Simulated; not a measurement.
**Sn, omega (AlB2-type): geometry optimisation**

These are results of DFT, RPBE, plane waves (420 eV) with PAW, scalar-relativistic, not measurements. The PAW files were generated under PBE, with cores re-solved for the functional.

k-point mesh 7×7×10, Fermi-Dirac smearing 0.1 eV, no spin polarisation. Cell and atoms relax.

Starting structure:

```yaml
crystal:
  lattice:
    - [5.41098, 0.00000, 0.00000]
    - [-2.70549, 4.68605, 0.00000]
    - [0.00000, 0.00000, 3.31693]
  atoms:
    - { symbol: Sn, position: [0.00000, 0.00000, 0.00000] }
    - { symbol: Sn, position: [0.33333, 0.66667, 0.50000] }
    - { symbol: Sn, position: [0.66667, 0.33333, 0.50000] }
```

**Question.** The pressure at the start is 1.1 GPa. By how much does the volume change?

**Answer.** From 28.03 to 28.72 Å³ per atom, 2.5 %. The final cell has a = 5.465 Å, c = 3.332 Å (c/a = 0.610).

**Question.** How much energy does the relaxation gain?

**Answer.** 2.4 meV per atom.

Path of the relaxation (the plane waves are chosen anew near the end, which can shift the energy a little):

| step | E − E(final) (meV/atom) | V (Å³/atom) | P (GPa) | max force (eV/Å) |
| --- | --- | --- | --- | --- |
| 0 | 2.42 | 28.035 | 1.09 | 0.000 |
| 1 | 0.22 | 28.811 | -0.12 | 0.000 |
| 2 | 0.16 | 28.735 | -0.01 | 0.000 |
| 3 | 0.15 | 28.725 | 0.01 | 0.000 |
| 4 | 0.00 | 28.725 | 0.01 | 0.000 |

The RPBE relaxation behind this (3 atoms in its input) took 12 s on 2 threads (processor not recorded). The program was a development build.
